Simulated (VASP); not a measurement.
Write the native input for VASP 6.6.1 that does the following.

* Task: single point
* Functional: PBE
* Potentials or basis: VASP PAW PBE potentials, release 64 (Ti_sv, S)
* Cutoff: 520 eV
* k mesh: 6 × 6 × 6
* Occupations: gaussian, width 0.05 eV
* Spin: non-collinear spin, random start, spin-orbit coupling
* Starting moments: [[0.653, -0.0, 0.885], [-0.0, 0.0, -0.0]] μB
* Hubbard terms: Ti d U = 2 eV
* Further INCAR settings: ALGO = Fast; EDIFF = 1e-06

The structure of TiS lies in POSCAR:

```
TiS
1.0
    0.0000000000      2.9609647500      2.9609647500
    2.9609647500      0.0000000000      2.9609647500
    2.9609647500      2.9609647500      0.0000000000
Ti S
1 1
Direct
    0.0000000000      0.0000000000      0.0000000000
    0.2500000000      0.2500000000      0.2500000000
```

The cell comes from a database or a generator and needn't be the stable form of this composition.

These files were run (other wordings do the same):

INCAR

```
SYSTEM = TiS
PREC = Accurate
ENCUT = 520
EDIFF = 1E-6
ISMEAR = 0
SIGMA = 0.05
LREAL = .False.
LASPH = .True.
NELM = 100
ALGO = Fast
ISIF = 2
LWAVE = .False.
LCHARG = .True.
LNONCOLLINEAR = .True.
MAGMOM = 0.653 0 0.885 0 0 0
LORBIT = 11
LSORBIT = .True.
GGA_COMPAT = .False.
LORBMOM = .True.
LMAXMIX = 4
LDAU = .True.
LDAUTYPE = 2
LDAUL = 2 -1
LDAUU = 2 0
LDAUJ = 0 0
LDAUPRINT = 1
GGA = PE
LVHAR = .True.
```

KPOINTS

```
regular mesh
0
Gamma
  6 6 6
  0 0 0
```

Potentials or basis: VASP PAW PBE potentials, release 64 (Ti_sv, S).

Launch:

```sh
$ cat potpaw_PBE.64/Ti_sv/POTCAR potpaw_PBE.64/S/POTCAR > POTCAR
$ mpirun -np 1 vasp_ncl > vasp.out
```

Results of the run:

| Item | Value |
| --- | --- |
| Pressure | -3.8 GPa |
| Net moment | 2.00 μB per cell |
| Valence electrons inside the program's atomic spheres | Ti 10.14; S 3.75 |

Wall time 33 min on 1 thread of Intel(R) Xeon(R) Platinum 8488C (Sapphire Rapids), with other jobs on the host, peak memory 0.62 GiB.
